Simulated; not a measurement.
**Exact exchange in NaGdS2: computed gaps, pressures and moments at one geometry**

```yaml
crystal:
  lattice:
    - [2.00899, 1.15989, 6.62480]
    - [-2.00899, 1.15989, 6.62480]
    - [0.00000, -2.31978, 6.62480]
  atoms:
    - { symbol: Na, position: [0.50000, 0.50000, 0.50000] }
    - { symbol: Gd, position: [0.00000, 0.00000, 0.00000] }
    - { symbol: S, position: [0.25633, 0.25633, 0.25633] }
    - { symbol: S, position: [0.74367, 0.74367, 0.74367] }
```

All runs: unnamed code, plane waves and PAW, scalar-relativistic (no spin–orbit coupling), 4×4×4 k-mesh, Gaussian smearing of 0.05 eV. Semilocal reference PBE +U (Gd: 6.0 eV), ferromagnetic start: gap 1.94 eV, pressure 1.0 GPa, largest spin moment 6.98 μB. The hybrids carry no U and start from the reference's converged state.

Task: What gap and pressure does PBE0-type hybrid with an exact-exchange fraction of 0.5, ferromagnetic start give at this geometry?

Result: Gap 5.29 eV, pressure -0.2 GPa.

Task: And the other functionals?

Result: 
```csv
functional,gap,pressure (GPa),largest spin moment in an atom's sphere (μB),cutoff (eV),core-seconds
"HSE06-type hybrid with a screening parameter of 0.4 Å⁻¹, ferromagnetic start",2.51 eV,0.4,6.99,420,160
"HSE06-type hybrid with an exact-exchange fraction of 0.2, ferromagnetic start",2.68 eV,0.3,6.98,420,160
"r2SCAN0-type hybrid with an exact-exchange fraction of 0.15, ferromagnetic start",3.18 eV,0.1,7.00,500,210
"HSE06-type hybrid with a screening parameter of 0.1 Å⁻¹, ferromagnetic start",3.19 eV,0.2,6.99,420,160
"PBE0 + D4, ferromagnetic start",3.57 eV,-1.4,6.99,420,160
"PBE0-type hybrid with an exact-exchange fraction of 0.5, ferromagnetic start",5.29 eV,-0.2,7.01,420,170
```

In the PBE0 form, going from an exact-exchange fraction of 0.25 to 0.50 opens the gap by 1.72 eV, or 0.69 eV for each tenth. On shared hosts the hybrid runs at the reference's cutoff took roughly 23 to 24 times the core time of the semilocal one on the same mesh from its converged state, with some more bands.

Caveats: core times come from shared hosts and scatter; gaps are read on a coarse mesh; not tested for a lower state; only parallel moments were run, and the real order may differ; state of the open shells carried from another run; stress loosely converged.

Hardware used for the timed runs behind this: 4 threads of Arm Neoverse V1. The machines were shared, and the program was a development build.
